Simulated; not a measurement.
The calculation used DFT PBE, scalar-relativistic, plane waves, PAW. All cells share a 420 eV cutoff and Γ-centred k meshes spaced about 0.3 Å⁻¹ or finer (0.25 for metals, 2π included). No spin polarisation in the final relaxations.

These are static total energies at zero pressure. All come from trial cells, and lower structures may exist.

**Question.** These unrelaxed guesses for HfTe3W3 are each relaxed within their symmetry. Order them by the energy at which they end, lowest first.
A.

```
Hf Te W
1.0
     9.20000    0.00000    0.00000
    -4.60000    7.96743    0.00000
     0.00000    0.00000    4.55000
Hf Te W
2 6 6
Direct
  0.66667 0.33333 0.25000
  0.33333 0.66667 0.75000
  0.05999 0.36999 0.25000
  0.63001 0.69000 0.25000
  0.31000 0.94001 0.25000
  0.36999 0.31000 0.75000
  0.69000 0.05999 0.75000
  0.94001 0.63001 0.75000
  0.84399 0.03099 0.25000
  0.96901 0.81300 0.25000
  0.18700 0.15601 0.25000
  0.03099 0.18700 0.75000
  0.81300 0.84399 0.75000
  0.15601 0.96901 0.75000
```

B.

```
Hf Te W
1.0
     6.42728    0.00000    0.00000
    -3.21364    5.56619    0.00000
     0.00000    0.00000    5.76832
Hf Te W
1 3 3
Direct
  0.66667 0.33333 0.21359
  0.00000 0.00000 0.17559
  0.33333 0.66667 0.86675
  0.00000 0.00000 0.56522
  0.16443 0.83557 0.98874
  0.16443 0.32886 0.98874
  0.67114 0.83557 0.98874
```

C.

```
Hf Te W
1.0
     5.57060    0.00000    0.00000
     0.00000    5.57060    0.00000
     0.00000    0.00000    5.52741
Hf Te W
1 3 3
Direct
  0.50000 0.50000 0.95369
  0.50000 0.50000 0.52689
  0.50000 0.00000 0.34613
  0.00000 0.50000 0.34613
  0.00000 0.00000 0.99303
  0.50000 0.00000 0.78348
  0.00000 0.50000 0.78348
```

**Answer.** A (ends in P6_3/m, 0 meV/atom), C (ends in P4mm, 121 meV/atom), B (ends in P3m1, 188 meV/atom). Even the lowest end lies +0.21 eV/atom against the elements.

Weakly bound directions are ill-defined at this level, which has no dispersion term (P4mm, P3m1), and this can change margins and order among such cells. These runs have no spin–orbit coupling, which can matter for Hf, Te and W. Cells relaxed within their symmetry can be saddle points. Some types were kept out of the candidates beforehand, so the set may lack a known form.

Cost: 6 of the runs behind this (inputs of 7 to 14 atoms; 2 unconverged or failed) lasted 6.6 to 13 min of wall time each (median 8.1 min), on one thread of Intel Xeon at 2.5 GHz (Skylake/Cascade Lake). Launch command: `dft run input.yaml --threads 1 --pin off --max-ram 2560MiB --backend cpu --events-out ev --progress --plain --runs-dir out`. The hosts were shared with other jobs. The program was a development build.
